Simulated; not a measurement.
**Stability test of a TiH cell**

Level of theory: DFT r2SCAN, scalar-relativistic, plane waves, PAW. Cutoff 500 eV; k points 20×20×20 on the computed 2-atom cell (Γ-centred); Gaussian smearing, width 0.10 eV; no spin polarisation.

The cell below (2 atoms, Pm-3m (No. 221)) is relaxed within its symmetry. It is a trial structure, and others of TiH can lie lower.

```yaml
crystal:
  lattice:
    - [2.65197, 0.00000, 0.00000]
    - [0.00000, 2.65197, 0.00000]
    - [0.00000, 0.00000, 2.65197]
  atoms:
    - { symbol: Ti, position: [0.00000, 0.00000, 0.00000] }
    - { symbol: H, position: [0.50000, 0.50000, 0.50000] }
```

For the test a repeat of it with 8 atoms was strained at random by about 1.5 %, the atoms were moved at random (σ = 0.10 Å), and all was relaxed without symmetry on a coarse k mesh with 0.1 eV smearing.

For metals, differences of a few meV/atom aren't resolved.

(1) Does it come back?

## Answers

(1) It doesn't return. The energy falls by 552 meV/atom on that mesh, the volume changes by +3.5 %, and the end has space group P1 (No. 1) at a loose tolerance.

Cost: 3 runs of about 6.6 core-minutes in all, on Intel Xeon 6975P-C (Granite Rapids) (shared hosts).